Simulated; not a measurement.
## Polymorphs of Na2Pd2O3

Method: DFT PBE, scalar-relativistic, plane waves, PAW. Settings: cutoff 420 eV, Γ-centred meshes spaced at most about 0.3 Å⁻¹, and about 0.25 Å⁻¹ or finer for metals (2π included), Gaussian smearing. Spin is collinear in cells that carry moments; the others ran without spin or lost their moments.

Energies over the elements count from the elements' standard structures at the same level (O₂ as a molecule), with no fitted energy shifts.

All energies are static (0 K, no zero-point motion). Only the structures computed here compete, so a lower one can exist. For metals, differences of a few meV/atom aren't resolved. Another magnetic order may lie lower.

Invented guesses were relaxed alike, and ends that match in structure, energy and magnetic state were merged. ΔE counts from the first row. Coordination counts O atoms around Na and Pd (those within 1.25 times the shortest such distance or 1.15 times the sum of covalent radii; a plus sign parts nearer from farther groups; a slash parts the counts of unlike sites).

| # | reached from | type and space group | atoms | Å³/atom | coordination | ΔE (meV/atom) | gap on mesh (eV) | moments |
| --- | --- | --- | --- | --- | --- | --- | --- | --- |
| 1 | random cell | I4/mmm (No. 139) | 7 | 12.5 | Na 5, Pd 2+2 | 0 | 0.00 | parallel, 0.3 μB |
| 2 | random cell | P4/mmm (No. 123) | 7 | 12.5 | Na 4/2+4, Pd 2+2 | 41 | 0.00 | none |
| 3 | random cell | Fmmm (No. 69) | 7 | 15.5 | Na 4, Pd 1+2 | 106 | 0.00 | none |
| 4 | random cell | I4/mmm (No. 139) | 7 | 13.4 | Na 4, Pd 5 | 108 | 0.00 | none |

The lowest: Space group I4/mmm (No. 139), tetragonal, a = 4.661 Å, c = 8.073 Å. Na is surrounded by 1 O at 2.18 Å, 4 O at 2.34 Å, 4 Pd at 2.98 Å and 4 Pd at 3.19 Å; around Pd lie 2 O at 2.02 Å, 2 O at 2.33 Å, 4 Na at 2.98 Å and 4 Na at 3.19 Å; around O on a site of symmetry 4/mmm lie 2 Na at 2.18 Å and 4 Pd at 2.33 Å; O on a site of symmetry -4m2 is surrounded by 2 Pd at 2.02 Å and 4 Na at 2.34 Å. Its energy over the elements is −0.68 eV/atom. A negative formation energy is needed for stability but isn't enough: competing phases decide. An observed structure of this formula, if there is one, may be missing.

```
Na Pd O
1.0
    -2.33066    2.33066    4.03661
     2.33066   -2.33066    4.03661
     2.33066    2.33066   -4.03661
Na Pd O
2 2 3
Direct
  0.77016 0.77016 0.00000
  0.22984 0.22984 0.00000
  0.50000 0.00000 0.50000
  0.00000 0.50000 0.50000
  0.50000 0.50000 0.00000
  0.25000 0.75000 0.50000
  0.75000 0.25000 0.50000
```

The second: Space group P4/mmm (No. 123), tetragonal, a = 4.601 Å, c = 4.133 Å. Around Na on its first site lie 2 O at 2.07 Å, 4 O at 2.30 Å and 8 Pd at 3.09 Å; Na on its second site is surrounded by 4 O at 2.30 Å and 8 Pd at 3.09 Å; Pd is surrounded by 2 O at 2.07 Å, 2 O at 2.30 Å and 8 Na at 3.09 Å; around O on a site of symmetry mmm lie 2 Pd at 2.07 Å and 4 Na at 2.30 Å; 1 more site not described. Counting O atoms around Na and Pd, the first has Na 5, Pd 2+2 and the second has Na 4/2+4, Pd 2+2. Cells relaxed within their symmetry can be saddle points.

```
Na Pd O
1.0
     4.60072    0.00000    0.00000
     0.00000    4.60072    0.00000
     0.00000    0.00000    4.13287
Na Pd O
2 2 3
Direct
  0.00000 0.00000 0.00000
  0.50000 0.50000 0.00000
  0.50000 0.00000 0.50000
  0.00000 0.50000 0.50000
  0.00000 0.50000 0.00000
  0.50000 0.00000 0.00000
  0.00000 0.00000 0.50000
```

Some types were kept out of the candidates beforehand, so the set may lack a known form.
